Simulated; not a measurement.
Computed with an electronic-structure code (plane waves, PAW, 500 eV cutoff): r²SCAN, scalar-relativistic, no spin polarisation, Γ-centred 10×10×10 mesh, 0.05 eV Gaussian smearing; PAW files: the program's generated set soft_2.

A compound XSi2 has these computed properties.

- Space group: I4_1/amd (No. 141)
- Conventional cell: a = 4.136 Å, b = 4.136 Å, c = 14.402 Å, α = 90.00°, β = 90.00°, γ = 90.00°
- Volume: 20.53 Å³/atom
- Band gap: zero (metallic)
- Density of states at the Fermi level: 0.71 states/(eV·atom)
- Bader charges: X 1.66; Si -0.83 e
- f electrons (orthogonalised atomic orbitals): X 0.64
- Formation energy from the elements (0 K, uncorrected): -0.61 eV/atom
- Bulk modulus (Birch–Murnaghan): 111 GPa
- Pressure derivative B0′: 4.4

Sites: X on 4a, Si on 8e.

Question: Which element is X?
A. Pa
B. Th
C. Ra
D. Ac

Answer: B. X is Th, so the compound is ThSi2.

The compound is reported in the structure type of the start.

For elements this heavy, spin–orbit coupling would shift levels and gaps; it isn't included here.

Wall times with 6 atoms in the input, where recorded: r2SCAN fixed-volume relaxation (5 runs), 15 to 29 s each; r2SCAN single point, 37 s. They ran on 8 threads (processor not recorded). The times give a sense of scale, and aren't a controlled comparison. The program was a development build.
